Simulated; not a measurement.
**Structure optimisation: caesium, dhcp**

Computed with an electronic-structure code, DFT, PBE, plane waves (420 eV) with PAW, scalar-relativistic.

k-point mesh 7×7×2, Fermi-Dirac smearing 0.1 eV, no spin polarisation. Cell and atoms relax.

Starting structure:

```yaml
crystal:
  lattice:
    - [5.385475234, 0.0, 0.0]
    - [-2.692737617, 4.6639583641, 0.0]
    - [0.0, 0.0, 17.5889621141]
  atoms:
    - { symbol: Cs, position: [0.0, 0.0, 0.0] }
    - { symbol: Cs, position: [0.0, 0.0, 0.5] }
    - { symbol: Cs, position: [0.3333333333, 0.6666666667, 0.25] }
    - { symbol: Cs, position: [0.6666666667, 0.3333333333, 0.75] }
hamiltonian:
  xc: pbe
  pseudopotentials:
    kind: paw
    paw:
      Cs: "pseudopotentials/Cs.paw"
basis:
  ecutwfc: 420
  fft_grid_basis: typed
kpoints:
  mp_grid: { grid: [7, 7, 2], shift: [0, 0, 0] }
magnetization:
  spin_polarized: false
scf:
  occupations: { method: fermi_dirac, width: 0.1 }
relax:
  max_steps: 60
  f_tol: 0.01
  cell: {}
output:
  write_density: true
  write_potential: true
  elf: true
  volumetric_format: npy
```

What cell does the relaxation end in?

P6_3/mmc with a = 5.479 Å, c = 17.970 Å (c/a = 3.280); 116.81 Å³ per atom against 110.45 at the start (5.8 %).

How much energy does the relaxation gain?

2.6 meV per atom.

Path of the relaxation (the plane waves are chosen anew near the end, which can shift the energy a little):

```tsv
step	E − E(final) (meV/atom)	V (Å³/atom)	P (GPa)	max force (eV/Å)
0	2.56	110.448	0.13	0.000
1	2.13	111.019	0.11	0.000
2	0.01	116.807	0.01	0.000
3	0.00	116.807	0.01	0.000
```

Cost: the PBE relaxation behind this (4 atoms in its input) took 75 s on one thread of Intel Xeon Platinum 8259CL (Skylake/Cascade Lake). The command was `dft run input.yaml --threads 1 --pin off --max-ram 3584MiB --backend cpu --events-out ev --progress --plain --runs-dir out`. The host was shared, and the program was a development build.
